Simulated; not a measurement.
Method: DFT PBE, scalar-relativistic, plane waves, PAW. Settings: cutoff 420 eV, Γ-centred meshes spaced at most about 0.3 Å⁻¹, and about 0.25 Å⁻¹ or finer for metals (2π included), Gaussian smearing. No spin polarisation.

Each guess is relaxed in cell and atoms at zero pressure, on a coarse mesh first where it starts far from rest and then on a converged one. The steps can't lower the symmetry of the start, but it can rise. Energies are static (0 K, no zero-point motion).

Two unrelaxed guesses for Mg2ZnTe3:

A.

Space group P-3m1 (No. 164). a = 4.161 Å, b = 4.161 Å, c = 20.325 Å, α = 90.00°, β = 90.00°, γ = 120.00°
```json
{"atom": "Mg", "site": "1a", "symmetry": "-3m.", "x": "0.0000", "y": "0.0000", "z": "0.0000"}
{"atom": "Mg", "site": "2c", "symmetry": "3m.", "x": "0.0000", "y": "0.0000", "z": "0.8333"}
{"atom": "Mg", "site": "1b", "symmetry": "-3m.", "x": "0.0000", "y": "0.0000", "z": "0.5000"}
{"atom": "Zn", "site": "2c", "symmetry": "3m.", "x": "0.0000", "y": "0.0000", "z": "0.3333"}
{"atom": "Te", "site": "2d", "symmetry": "3m.", "x": "0.3333", "y": "0.6667", "z": "0.9167"}
{"atom": "Te", "site": "2d", "symmetry": "3m.", "x": "0.3333", "y": "0.6667", "z": "0.2500"}
{"atom": "Te", "site": "2d", "symmetry": "3m.", "x": "0.3333", "y": "0.6667", "z": "0.5833"}
```

B.

Space group I4/mmm (No. 139). a = 4.157 Å, b = 4.157 Å, c = 17.635 Å, α = 90.00°, β = 90.00°, γ = 90.00°
```
atom  site  symmetry       x       y       z
  Mg    4e       4mm  0.5000  0.5000  0.1667
  Zn    2a     4/mmm  0.0000  0.0000  0.0000
  Te    4e       4mm  0.5000  0.5000  0.3333
  Te    2b     4/mmm  0.5000  0.5000  0.0000
```

Task: Do they relax into the same structure? If not, which is lower?

Result: No. A ends lower, by 14 meV/atom. A: P-3m1 at 25.4 Å³/atom → P-3m1 at 25.9 Å³/atom; B: I4/mmm at 25.4 Å³/atom → I4/mmm at 25.9 Å³/atom. Counting Te atoms around Mg and Zn (those within 1.25 times the shortest such distance or 1.15 times the sum of covalent radii, 1.27 where that leaves under three), the end of A and the end of B both have Mg 6, Zn 6. End of A. Conventional cell: a = 4.202 Å, c = 20.321 Å. Mg on a site of symmetry -3m has 6 Te at 2.98 Å and 2 Mg at 3.46 Å; around Zn lie 6 Te at 2.91 Å and 2 Mg at 3.35 Å; Te on its first site has 6 Mg at 2.98 Å; 4 more sites not described. End of B. Conventional cell: a = 4.175 Å, c = 17.831 Å. Mg has 6 Te at 2.95–3.01 Å; around Zn lie 6 Te at 2.93–2.95 Å; around Te on a site of symmetry 4mm lie 1 Zn at 2.93 Å and 5 Mg at 2.95–3.01 Å; 1 more site not described.

Ends held by symmetry can be saddle points. Neither end is the lowest form computed: that has Mg and Zn ordered on wurtzite sites, space group P6_3mc (No. 186) and lies 135 meV/atom below the better end. The k mesh leaves some 4 meV/atom of noise in the energy of each metallic cell. These runs have no spin–orbit coupling, which can matter for Te. Some types were kept out of the candidates beforehand, so the set may lack a known form.
